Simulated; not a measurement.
Level of theory: DFT PBE, scalar-relativistic, plane waves, PAW. Settings: cutoff 420 eV, Γ-centred meshes spaced at most about 0.3 Å⁻¹, and about 0.25 Å⁻¹ or finer for metals (2π included), Gaussian smearing. No spin polarisation.

Each guess is relaxed in cell and atoms at zero pressure, on a coarse mesh first where it starts far from rest and then on a converged one. The steps can't lower the symmetry of the start, but it can rise. Energies are static (0 K, no zero-point motion).

Two unrelaxed guesses for BO:

Guess 1.

```yaml
crystal:
  lattice:
    - [1.32908, 0.76735, 2.24623]
    - [-1.32908, 0.76735, 2.24623]
    - [0.00000, -1.53469, 2.24623]
  atoms:
    - { symbol: B, position: [0.24217, 0.24217, 0.24217] }
    - { symbol: O, position: [0.00000, 0.00000, 0.00000] }
```

Guess 2.

```yaml
crystal:
  lattice:
    - [0.00000, 3.41442, 2.11596]
    - [1.22267, 0.00000, 2.11596]
    - [1.22267, 3.41442, 0.00000]
  atoms:
    - { symbol: B, position: [0.00005, 0.00005, 0.99995] }
    - { symbol: O, position: [0.66665, 0.66665, 0.33335] }
```

Problem. Do they relax into the same structure? If not, which is lower?

Solution. No. Guess 1 ends lower, by 292 meV/atom. Guess 1: R3m at 6.9 Å³/atom → R3m at 11.9 Å³/atom; Guess 2: Fmm2 at 8.8 Å³/atom → Fmm2 at 8.9 Å³/atom. Counting O atoms around B (those within 1.25 times the shortest such distance or 1.15 times the sum of covalent radii), the end of guess 1 and the end of guess 2 both have B 3. End of guess 1. Conventional cell: a = 2.392 Å, c = 14.469 Å. B is surrounded by 3 O at 1.51 Å; O is surrounded by 3 B at 1.51 Å. End of guess 2. Conventional cell: a = 2.521 Å, b = 6.363 Å, c = 4.424 Å. B has 3 O at 1.46–1.47 Å; around O lie 3 B at 1.46–1.47 Å.

Ends held by symmetry can be saddle points. Neither end is the lowest form computed: that has space group P1 (No. 1) and lies 1.00 eV/atom below the better end. No dispersion correction is applied, so the spacing and binding between layers, chains or molecules are poorly described (R3m, Fmm2), and this can change margins and order among such cells. In R3m, Fmm2 an odd number of electrons in the primitive cell allows no gap without spin; a larger cell or a magnetic state could open one. Some types were kept out of the candidates beforehand, so the set may lack a known form.
